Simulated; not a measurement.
Trial structures of Cd6Te: starts and ends

Level of theory: DFT PBE, scalar-relativistic, plane waves, PAW. All cells share a 420 eV cutoff and Γ-centred k meshes spaced about 0.3 Å⁻¹ or finer (0.25 for metals, 2π included). No spin polarisation in the final relaxations.

Each guess was relaxed in cell and atoms at zero pressure, within the symmetry of its start. These are static total energies at zero pressure. Coordination counts Cd atoms around Te (those within 1.25 times the shortest such distance or 1.15 times the sum of covalent radii; a plus sign parts nearer from farther groups).

```
guess                            made from  start group  V start (Å³/atom)  end group  V end (Å³/atom)  coordination at the end  gap on mesh (eV)  E over the lowest end (meV/atom)
    1  a cell proposed by chemical analogy        P-31m               24.4          ?                ?                        ?                 ?                                 ?
    2  a cell proposed by chemical analogy       P4/mmm               24.3     P4/mmm             25.9                     Te 8                 0                                 0
    3                          random cell       P6/mmm               26.9     P6/mmm             26.1                   Te 2+6                 0                                86
    4                          random cell       P6/mmm               30.8     P6/mmm             28.1                     Te 6                 0                               127
```

Guess 1 as it starts:

```cif
data_structure
_symmetry_space_group_name_H-M 'P-31m'
_symmetry_Int_Tables_number 162
_cell_length_a 5.1600
_cell_length_b 5.1600
_cell_length_c 7.4000
_cell_angle_alpha 90.000
_cell_angle_beta 90.000
_cell_angle_gamma 120.000
_cell_volume 170.63
loop_
_atom_site_label
_atom_site_type_symbol
_atom_site_symmetry_multiplicity
_atom_site_Wyckoff_symbol
_atom_site_fract_x
_atom_site_fract_y
_atom_site_fract_z
_atom_site_occupancy
Cd1 Cd 6 k 0.66670 0.66670 0.31000 1
Te1 Te 1 a 0.00000 0.00000 0.00000 1
```

**Question.** Predict the end of this guess and its energy over the lowest end.

**Answer.** It ends in space group P-31m (No. 162), with a = 5.328 Å, c = 7.786 Å, 27.3 Å³/atom and no gap. It lies 14 meV/atom over the lowest end, above guess 2 and below guess 3. Counting Cd atoms around Te, this end has Te 6 and the lowest (guess 2) has Te 8.

```
Cd Te
1.0
     5.32783    0.00000    0.00000
    -2.66392    4.61404    0.00000
     0.00000    0.00000    7.78595
Cd Te
6 1
Direct
  0.65188 0.65188 0.31962
  0.34812 0.00000 0.31962
  0.00000 0.65188 0.68038
  0.00000 0.34812 0.31962
  0.65188 0.00000 0.68038
  0.34812 0.34812 0.68038
  0.00000 0.00000 0.00000
```

Energies over the elements count from the elements' standard structures at the same level, with no fitted energy shifts.

**Question.** Is the lowest end bound against the elements?

**Answer.** Too close to call: its formation energy is −0.02 eV/atom. The formation energy is too near zero to say whether this cell lies below the elements.

The k mesh leaves some 4 meV/atom of noise in the energy of each metallic cell. These runs have no spin–orbit coupling, which can matter for Te. The reference form of Te is held partly by dispersion forces, which this level lacks. Cells relaxed within their symmetry can be saddle points. A lower structure may well exist outside this small set. Some structure types and database cells were kept out of the candidates from the start, so a known form may be missing.

All four ends are metallic, as expected for so cadmium-rich a composition: one Te can take up only two electrons, leaving most of the Cd 5s electrons to Cd–Cd bonding. The P-31m end shows this directly, with double layers of Cd alternating with sparse Te layers, and Cd–Te contacts clearly longer than the bond in zinc-blende CdTe. The Te coordination number alone does not set the energy: guess 3 also has eight Cd neighbours, in a 2+6 arrangement, yet lies 86 meV/atom up, far above the six-coordinate P-31m end. Packing of the Cd framework probably matters as much as the Te site.

The elements are not the decisive reference here. CdTe is a strongly bound compound and the only well-established one in this system, so even a slightly negative formation energy would probably leave Cd6Te unstable towards CdTe and Cd metal. The ranking therefore orders competing trial packings and gives no support for a new equilibrium phase.

Time and hardware: 8 of the runs behind this (inputs of 7 atoms; 1 unconverged or failed) lasted 12 s to 5.3 min of wall time each (median 2.1 min), on one thread of Intel Xeon Platinum 8175M (Skylake/Cascade Lake). Launch command: `dft run input.yaml --threads 1 --pin off --max-ram 2560MiB --backend cpu --events-out ev --progress --plain --runs-dir out`. The hosts were shared with other jobs. The program was a development build.
